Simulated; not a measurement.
input.yaml

```yaml
crystal:
  lattice:
    - [-2.1125, 2.1125, 2.1125]
    - [2.1125, -2.1125, 2.1125]
    - [2.1125, 2.1125, -2.1125]
  atoms:
    - { symbol: Na, position: [0.0, 0.0, 0.0] }
hamiltonian:
  xc: r2scanh
  pseudopotentials:
    kind: paw
    paw:
      Na: "pseudopotentials/Na.paw"
basis:
  ecutwfc: 500
  fft_grid_basis: typed
kpoints:
  mp_grid: { grid: [6, 6, 6], shift: [0, 0, 0] }
magnetization:
  spin_polarized: false
scf:
  occupations: { method: fermi_dirac, width: 0.1 }
```

Output

```
Engine: dft, x86_64-unknown-linux-gnu
Pseudopotentials: kind: paw
Pseudopotential: Na, paw, valence charge 9, recommended cutoff 500 eV (meta_gga) 
Functional definition: r2SCANh
  parameter a = 0.1
  parameter k0 = 0.174
  parameter k1 = 0.065
  parameter a1 = 4.9479
  exchange = (1 - a)*r2scan_x(k0 = k0, k1 = k1, a1 = a1) + a*exact_x
  correlation = r2scan_c
Crystal: 1 atoms, lattice volume = 37.709 Å³
Basis set: ecut = 500 eV, 959 PW (Γ), exchange–correlation on 108×108×108 points (64 copies of the dense FFT grid, shifted against one another)
Bands: 9, of which v1, the nominal top of the filled ones, is band 5 counted from 1 (4 counted from 0)
Symmetry: 48 space group operations
Space group: Im-3m (ITA 229), of the structure as read, at distance tolerance 3.4e-5 Å
k-points: 16 of 216
Non-local potential: Na, projectors of the file, l = 0: 3, l = 1: 2, l = 2: 1
PAW form: soft (Blöchl's): semilocal exchange-correlation on the pseudo side does not see the compensation charge
PAW frozen core: Na, regenerated for the run's functional, and the local potential with it (the file was generated under x = pbe(κ = 0.804, μ = 0.2195149727645171), c = pbe(β = 0.06672455060314922))
PAW one-centre angular grid: Na, 302 points (default); XC on 339 of its mesh's 2595 points in the sphere
Initial density: superposition of atomic densities (neutral atoms: chi_scale 0, normalization atom), corrected by the library's trained network
Initial wavefunctions: pseudopotential atomic-orbital guess
Functional: x = r2scan, c = r2scan; τ floored in thin density (d = 2e-4 eV/Å³), warm-up for x = 0.9 r2scan + 0.1 exact, c = r2scan; τ floored in thin density (d = 2e-4 eV/Å³)
SCF iter   1: F=—  HF=-1488.604488 eV  |F-HF|=—  |Δ(HF+E_count)|=         —  Δρ=7.16e-3  dr2=8.59e-3  dr2_τ=1.12e-4  ethr=1.77e-3  ⟨swp⟩=8.8  Hψ=745  notcnv=0
iter 2 solved again at ethr=4.77e-6 eV; its pass at ethr=9.55e-5 eV (dr2=4.29e-4 eV) is discarded
SCF iter   2: F=—  HF=-1488.599844 eV  |F-HF|=—  |Δ(HF+E_count)|=   4.64e-3  Δρ=1.51e-3  dr2=4.30e-4  dr2_τ=2.21e-4  ethr=4.77e-6  ⟨swp⟩=2.1  Hψ=588  notcnv=0  defer=1
SCF iter   3: F=—  HF=-1488.600183 eV  |F-HF|=—  |Δ(HF+E_count)|=   3.40e-4  Δρ=4.26e-4  dr2=3.22e-5  dr2_τ=8.38e-6  ethr=4.77e-6  ⟨swp⟩=3.0  Hψ=299  notcnv=0
SCF iter   4: F=—  HF=-1488.600244 eV  |F-HF|=—  |Δ(HF+E_count)|=   6.01e-5  Δρ=8.95e-6  dr2=1.91e-8  dr2_τ=4.84e-9  ethr=3.57e-7  ⟨swp⟩=2.0  Hψ=467  notcnv=0
SCF iter   5: F=—  HF=-1488.600244 eV  |F-HF|=—  |Δ(HF+E_count)|=   8.93e-8  Δρ=2.02e-6  dr2=3.39e-10  dr2_τ=3.44e-10  ethr=2.13e-10  ⟨swp⟩=3.0  Hψ=294  notcnv=0
SCF iter   6: F=-1488.600244 eV  HF=-1488.600244 eV  |F-HF|=1.36e-12  |Δ(HF+E_count)|=   1.05e-9  Δρ=1.11e-7  dr2=2.65e-12  dr2_τ=3.67e-13  ethr=3.76e-12  ⟨swp⟩=3.1  Hψ=296  notcnv=0
SCF 1 converged in 6 iterations: F = -1488.600244 eV  dr2 = 2.65e-12
Initial density: handed on by an earlier stage of this run
Initial wavefunctions: those handed on with the density
Functional: x = 0.9 r2scan + 0.1 exact, c = r2scan; τ floored in thin density (d = 2e-4 eV/Å³)
Frozen-core exchange: fock
iter 1 solved again at ethr=1.15e-6 eV; its pass at ethr=1.00e-1 eV (dr2=1.04e-4 eV) is discarded
SCF iter   1: F=—  HF=-1488.481082 eV  |F-HF|=—  |Δ(HF+E_count)|=         —  Δρ=9.61e-4  dr2=1.72e-4  dr2_τ=9.45e-6  ethr=1.15e-6  ⟨swp⟩=4.8  Hψ=743  notcnv=0
SCF iter   2: F=—  HF=-1488.481006 eV  |F-HF|=—  |Δ(HF+E_count)|=   7.58e-5  Δρ=2.43e-4  dr2=1.24e-5  dr2_τ=1.53e-6  ethr=1.15e-6  ⟨swp⟩=3.0  Hψ=271  notcnv=0
SCF iter   3: F=—  HF=-1488.481003 eV  |F-HF|=—  |Δ(HF+E_count)|=   2.77e-6  Δρ=4.88e-5  dr2=1.92e-7  dr2_τ=9.05e-8  ethr=1.38e-7  ⟨swp⟩=3.0  Hψ=292  notcnv=0
SCF iter   4: F=-1488.481003 eV  HF=-1488.481003 eV  |F-HF|=5.78e-8  |Δ(HF+E_count)|=   1.00e-7  Δρ=1.97e-5  dr2=7.63e-8  dr2_τ=4.26e-9  ethr=2.12e-9  ⟨swp⟩=3.0  Hψ=364  notcnv=0
SCF 2 converged in 4 iterations: F = -1488.481003 eV  dr2 = 7.63e-8
hybrid outer 1: dexx = +1.941e-5 eV, tail = 3.35e-7 eV
Frozen-core exchange: fock
SCF iter   1: F=—  HF=-1488.481003 eV  |F-HF|=—  |Δ(HF+E_count)|=         —  Δρ=1.36e-5  dr2=3.46e-8  dr2_τ=5.98e-9  ethr=1.86e-8  ⟨swp⟩=4.9  Hψ=372  notcnv=0
iter 2 solved again at ethr=3.11e-11 eV; its pass at ethr=3.84e-10 eV (dr2=2.80e-9 eV) is discarded
SCF iter   2: F=-1488.481003 eV  HF=-1488.481003 eV  |F-HF|=1.94e-9  |Δ(HF+E_count)|=  4.81e-10  Δρ=4.64e-6  dr2=2.82e-9  dr2_τ=1.00e-9  ethr=3.11e-11  ⟨swp⟩=2.2  Hψ=496  notcnv=0  defer=1
SCF 3 converged in 2 iterations: F = -1488.481003 eV  dr2 = 2.82e-9
hybrid outer 2: dexx = +2.493e-9 eV, tail = 9.40e-9 eV, Δε = 7.42e-4 eV (about 1.70e-4 eV left of the loop's levels)
hybrid SCF converged: 2 outer / 6 inner (+6 warm-up), last move |dexx| = 2.49e-9 eV, tail = 9.40e-9 eV
Stability not checked: this state was not tested for a lower state beside it, because the functional holds exact exchange (a hybrid, or Hartree-Fock), whose exchange loop this test does not read (fock_operator; see scf.lower_state_search)
Free energy (F): -1488.481003 eV
Frozen-core exchange: fock
Harris-Foulkes:  -1488.481003 eV  (|F-HF|=1.94e-9)
Internal energy: -1488.450286 eV  (E = F + TS)
E sigma→0 (E₀):  -1488.465644 eV
Entropy (-TS):   -0.030717 eV (-30.717 meV/atom)
Fermi energy:    1.717755 eV
--- Per-component energies (eV) ---
  E_band       = -263.842862
  E_kinetic    = 120.272380
  E_local      = -1451.026081  (includes V_loc(G=0)·N_el)
  E_nonlocal   = 115.860855
  E_hartree    = 532.158604
  E_xc         = -32.528714
  E_vxc        = -48.610585  (∫ρ·V_xc dr)
  E_exx        = -18.502961  (= α·E_x^exact, valence–valence)
  E_paw        = -252.316502  (= ΣΔE_a)
  E_vpaw       = -31.856492  (= ΣTr[D̂ρ^β])
  E_aug_tail   = -0.000001  (compensation charges beyond the density's cutoff)
  E_vtau       = 4.207838  (kinetic-family band-sum trace: ∫τ·v_τ [+ j·A + Jᵃ·Aᵃ] dr)
  E_ewald      = -502.331052
  E_core_change = -0.036815  (= ΣΔE_core)
  E_smearing   = -0.030717  (= −TS)
  E_closure    = -0.000000  (closes the sum)
  Σ components = -1488.481003   (vs F -1488.481003, Δ=0.00e0)
--- Band table (eV; the first three rows and the last of 16) ---
  k-point 0: bands = ["-55.5743", "-25.4695", "-25.4695", "-25.4695", "-2.1440", "14.3947", "14.3947"]
  k-point 1: bands = ["-55.5739", "-25.4779", "-25.4722", "-25.4694", "-1.5899", "10.5288", "12.5823"]
  k-point 2: bands = ["-55.5730", "-25.4946", "-25.4777", "-25.4693", "0.0643", "6.3737", "11.1225"]
  k-point 15: bands = ["-55.5711", "-25.4933", "-25.4933", "-25.4933", "6.6765", "6.6765", "7.1649"]
  guard bands above this table: 2 of the run's 9 bands. The solve was not asked for them (output.publish_guard_bands: true or output.eigenvalues: true publishes all)
```

Run time: the run behind this took 5.8 s on 4 threads (processor not recorded). The program was a development build.
